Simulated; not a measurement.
**Relaxing an invented SiCl₅ structure**

Level of theory: DFT PBE, scalar-relativistic, plane waves, PAW. Cutoff 420 eV, Gaussian smearing, Γ-centred meshes. Cell and atoms relax first on a coarse mesh, the cell is then made exact in the group found at 0.06 to 0.08 Å, and last on a converged mesh; the steps can't lower the symmetry of their start. No spin polarisation.

Recipe of this trial structure of SiCl₅: random cell by space group and Wyckoff sites (P3m1, No. 156). Its size is a rough estimate.

```
Si Cl
1.0
     5.68118    0.00000    0.00000
    -2.84059    4.92005    0.00000
     0.00000    0.00000    6.78532
Si Cl
1 5
Direct
  0.66667 0.33333 0.64603
  0.33333 0.66667 0.67019
  0.66667 0.33333 0.24795
  0.43650 0.56350 0.40539
  0.43650 0.87299 0.40539
  0.12701 0.56350 0.40539
```

Energies over the elements count from the elements' standard structures at the same level (Cl₂ as a molecule), with no fitted energy shifts.

Question: Where does the relaxation end?

Answer: The symmetry stays P3m1 (No. 156). The volume per atom grows by 58.9 %, from 31.6 to 50.2 Å³. The shortest distance goes from 1.76 Å (Cl–Cl) to 2.03 Å (Si–Cl). The ratio c/a of the conventional cell changes by a factor of 0.72. The end is written in a standard setting, so origin, axes and order of atoms can differ from the start's. Conventional cell: a = 7.402 Å, c = 6.352 Å. Si is surrounded by 4 Cl at 2.03–2.04 Å; Cl on a site of symmetry 3m is surrounded by 3 Cl at 3.51 Å (long against covalent radii, as for large ions); Cl on a second site of symmetry 3m has 1 Si at 2.03 Å; Cl on a site of symmetry m has 1 Si at 2.04 Å and 4 Cl at 3.32–3.51 Å.

```yaml
crystal:
  lattice:
    - [7.40167, 0.00000, 0.00000]
    - [-3.70083, 6.41003, 0.00000]
    - [0.00000, 0.00000, 6.35201]
  atoms:
    - { symbol: Si, position: [0.66667, 0.33333, 0.34486] }
    - { symbol: Cl, position: [0.33333, 0.66667, 0.04540] }
    - { symbol: Cl, position: [0.66667, 0.33333, 0.02574] }
    - { symbol: Cl, position: [0.51717, 0.48283, 0.45478] }
    - { symbol: Cl, position: [0.51717, 0.03434, 0.45478] }
    - { symbol: Cl, position: [0.96566, 0.48283, 0.45478] }
```

Question: Give its energy and gap.

Answer: The energy over the elements is −0.82 eV/atom and the gap on the 6×6×6 mesh of the 6-atom cell is 0 eV (a metal).

The last run used Gaussian smearing of 0.10 eV. Weakly bound directions are ill-defined at this level, which has no dispersion term. An odd number of electrons in the primitive cell allows no gap without spin; a larger cell or a magnetic state could open one. The cell is a metal run without spin; a magnetic state may lie lower. Symmetry constrained the relaxation, so the result can be a saddle point. Another cell of the same search, in P-3m1, lies 268 meV/atom lower, so this cell isn't the stable form at this level.

Timing: 4 of the runs behind this (PBE cell relaxation; inputs of 6 to 12 atoms) needed 69 s to 8.9 min of wall time each, on one thread of AMD EPYC (Zen 3). Launch command: `dft run input.yaml --threads 1 --pin off --max-ram 2560MiB --backend cpu --events-out ev --progress --plain --runs-dir out`. The hosts were shared with other jobs. The program was a development build.
